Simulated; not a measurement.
Crystal: AgAu.

```xyz
2
Lattice="2.9180 0.0000 0.0000 0.0000 2.9180 0.0000 0.0000 0.0000 4.1895" Properties=species:S:1:pos:R:3 pbc="T T T"
Ag    0.0000    0.0000    0.0000
Au    1.4590    1.4590    2.0948
```

The cell was built by a generator and needn't be a form met in nature.

```yaml
Program: an electronic-structure code
Task: relaxation of cell and atoms
Functional: HF
Potentials_or_basis: built-in PAW
Cutoff: "420 eV (not typed: the program's choice for these potentials)"
k_mesh: 5 × 5 × 3
Occupations: fermi-dirac, width 0.05 eV
Spin: no spin polarisation
```

At the start: volume 17.84 Å³/atom.

Q: How do energy, volume and symmetry change on relaxing?

A: It ends after 7 steps and the volume is 20.78 Å³/atom (+16.5 %); space group P4/mmm (No. 123, to 0.05 Å).

The path:
| step | energy change (eV) | largest force (eV/Å) | volume (Å³) |
| --- | --- | --- | --- |
| 1 | 0.0000 | 0.0000 | 35.67 |
| 2 | -0.1800 | 0.0000 | 40.96 |
| 3 | -0.1799 | 0.0000 | 41.42 |
| 4 | -0.1792 | 0.0000 | 41.65 |
| 5 | -0.2085 | 0.0000 | 41.65 |
| 6 | -0.2089 | 0.0000 | 41.56 |
| 7 | -0.2086 | 0.0000 | 41.56 |

Final structure:
```yaml
crystal:
  lattice:
    - [3.06697, 0.00000, 0.00000]
    - [0.00000, 3.06697, 0.00000]
    - [0.00000, 0.00000, 4.41866]
  atoms:
    - { symbol: Ag, position: [0.00000, 0.00000, 0.00000] }
    - { symbol: Au, position: [0.50000, 0.50000, 0.50000] }
```

Caveat: the k mesh is coarse (spacing up to 0.50 Å⁻¹), so the values aren't converged, least of all with exact exchange; the volume moved by over 15 %; the plane-wave basis is chosen anew once the cell has moved, so the energies of steps on either side of that aren't comparable; the pressure holds a Pulay correction of +0.7 GPa for the finite cutoff; the PAW data sets come from PBE, with cores solved anew for the run's functional, which leaves a small shift of forces and pressure.

The HF cell relaxation behind this (2 atoms in its input) took 92 s of wall time on one NVIDIA H100 GPU, with 2 threads of AMD EPYC 7R13 (Zen 3). The host was shared, and the program was a development build.
